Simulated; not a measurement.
**What DFT gives for Cu3Ge**

```yaml
crystal:
  lattice:
    - [5.29070, 0.00000, 0.00000]
    - [0.00000, 4.16317, 0.00000]
    - [0.00000, 0.00000, 4.56792]
  atoms:
    - { symbol: Cu, position: [0.00000, 0.50000, 0.66700] }
    - { symbol: Cu, position: [0.50000, 0.00000, 0.33300] }
    - { symbol: Ge, position: [0.00000, 0.00000, 0.33300] }
    - { symbol: Ge, position: [0.50000, 0.50000, 0.66700] }
    - { symbol: Cu, position: [0.25000, 0.00000, 0.83300] }
    - { symbol: Cu, position: [0.75000, 0.00000, 0.83300] }
    - { symbol: Cu, position: [0.75000, 0.50000, 0.16700] }
    - { symbol: Cu, position: [0.25000, 0.50000, 0.16700] }
```

Method: PBE, no spin polarisation; PAW, plane waves to 420 eV, 6×8×7 Γ-centred mesh, fermi-dirac occupations (width 0.1 eV), atoms fixed.

**Question.** Where is the largest force?

**Answer.** The largest is on Ge3 (and as large on other atoms): 0.23 eV/Å, components (0.00, 0.00, -0.23). It makes 73° with the line to a nearest neighbour, Cu7 at 2.58 Å.

**Question.** How is the charge shared?

**Answer.** Bader charges in e: Cu +0.01, Ge -0.03. In the mean Cu gives up most and Ge takes most.

**Question.** Is there a gap?

**Answer.** It is a metal, with about 2.3 states/eV a cell as the mean within 0.25 eV of the Fermi level, mostly Ge p (42 %), Cu d (29 %) and Cu s (12 %).

**Question.** What do density and ELF say about some of the short contacts?

**Answer.** Ge–Cu at 2.58 Å: least valence density 0.31 e/Å³ and ELF 0.37 there. Cu–Cu at 2.58 Å: least valence density 0.26 e/Å³ and ELF 0.23 there. Both are smooth PAW fields, read partly inside the augmentation spheres.

**Question.** What does the stress say?

**Answer.** The pressure is 3.4 GPa (compression positive), so with the atoms held at these fractions the cell would first expand. The principal stresses 2.4, 3.1, 4.8 GPa differ, so its shape would change too.

**Question.** What is the formation energy?

**Answer.** 0.00 eV an atom against the elements' usual phases (free molecules for gases, crystals otherwise, with no correction for O₂ or N₂), too near zero to call. Relaxing would lower it.

Origin: a known structure type with other elements, at an estimated volume, so it need not be a known compound.

Timing: the run behind this (8 atoms in its input) took 80 s (wall time) on one thread (processor not recorded). The program was a development build.
